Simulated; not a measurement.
Molecular dynamics on a 2×2×2 supercell (16 atoms) of GeSe (rocksalt), relaxed with r2SCAN. Forces come from PBEsol in a plane-wave code: a Nosé-Hoover thermostat at fixed volume, 1000 K, steps of 1.5 fs. Classical nuclei, no spin polarisation; a few dozen steps show the first response, not equilibrium. The structure comes from a prototype and may be hypothetical.

```yaml
crystal:
  lattice:
    - [0.0, 5.621781125, 5.621781125]
    - [5.621781125, 0.0, 5.621781125]
    - [5.621781125, 5.621781125, 0.0]
  atoms:
    - { symbol: Ge, position: [0.0, 0.0, 0.0] }
    - { symbol: Se, position: [0.25, 0.25, 0.25] }
    - { symbol: Ge, position: [0.0, 0.0, 0.5] }
    - { symbol: Se, position: [0.25, 0.25, 0.75] }
    - { symbol: Ge, position: [0.0, 0.5, 0.0] }
    - { symbol: Se, position: [0.25, 0.75, 0.25] }
    - { symbol: Ge, position: [0.0, 0.5, 0.5] }
    - { symbol: Se, position: [0.25, 0.75, 0.75] }
    - { symbol: Ge, position: [0.5, 0.0, 0.0] }
    - { symbol: Se, position: [0.75, 0.25, 0.25] }
    - { symbol: Ge, position: [0.5, 0.0, 0.5] }
    - { symbol: Se, position: [0.75, 0.25, 0.75] }
    - { symbol: Ge, position: [0.5, 0.5, 0.0] }
    - { symbol: Se, position: [0.75, 0.75, 0.25] }
    - { symbol: Ge, position: [0.5, 0.5, 0.5] }
    - { symbol: Se, position: [0.75, 0.75, 0.75] }
kpoints:
  mp_grid: { grid: [2, 2, 2] }
hamiltonian:
  xc: pbesol
scf:
  occupations: { method: fermi_dirac, width: 0.086 }
md:
  ensemble: nvt_nose_hoover
  temperature: 1000
  timestep: 1.5
  n_steps: 20
  initial_velocities: maxwell_boltzmann
  seed: 7921
```

Command: `dft run input.yaml --threads 4 --pin off --max-ram 3686MiB --backend cpu --events-out ev --progress --plain --runs-dir out`. It took 2.9 min on 4 threads of Arm Neoverse N1 (shared host); peak host memory 1.6 GiB.

```csv
step,t (fs),T (K),free energy F from step 0 (meV/atom),kinetic energy (meV/atom),largest force (eV/Å)
0,0,1000,0.0,121.2,0.00
1,1.5,999,0.1,121.1,0.05
2,3,997,0.4,120.8,0.11
3,4.5,993,0.9,120.3,0.16
4,6,987,1.6,119.6,0.22
5,7.5,980,2.4,118.8,0.27
6,9,971,3.5,117.7,0.33
7,10.5,961,4.7,116.5,0.39
8,12,950,6.1,115.1,0.44
9,13.5,937,7.6,113.6,0.50
10,15,924,9.3,111.9,0.56
11,16.5,908,11.1,110.1,0.62
12,18,892,13.1,108.1,0.68
13,19.5,875,15.2,106.1,0.74
14,21,858,17.4,103.9,0.79
15,22.5,839,19.7,101.7,0.85
16,24,820,22.1,99.3,0.91
17,25.5,800,24.5,96.9,0.97
18,27,780,27.0,94.5,1.03
19,28.5,759,29.6,92.0,1.08
20,30,738,32.2,89.5,1.14
```

The temperature goes from 1000 K to 738 K in 30 fs. The thermostat hasn't had time to restore it. By the last step the atoms have moved 0.16 Å in the root mean square, the drift of the whole cell taken out, 0.25 Å at most.

Positions (Å) and forces (eV/Å) at step 20:
```
Ge  -0.036  -0.243  -0.026    -0.335   1.088   0.034
Se   2.748   2.770   2.837     0.249  -0.051  -0.108
Ge   2.786   2.793   0.059    -0.479   0.258   0.026
Se   5.565   5.791   2.733     0.257  -0.722   0.013
Ge   2.813  -0.160   2.843    -0.222   0.384   0.396
Se   5.727   2.773   5.633     0.127   0.195  -0.087
Ge   5.709   2.982   2.788    -0.118  -0.107   0.555
Se   8.282   5.581   5.496     0.613   0.133   0.158
Ge   0.011   2.880   2.879     0.222   0.086  -0.403
Se   2.856   5.662   5.638    -0.508  -0.208  -0.340
Ge   2.725   5.654   2.958     0.036  -0.357  -0.131
Se   5.849   8.477   5.695    -0.376  -0.480  -0.257
Ge   2.843   2.849   5.560     0.292  -0.299   0.065
Se   5.603   5.611   8.351     0.095   0.259   0.104
Ge   5.501   5.756   5.574     0.421  -0.678   0.075
Se   8.469   8.287   8.455    -0.275   0.500  -0.100
```
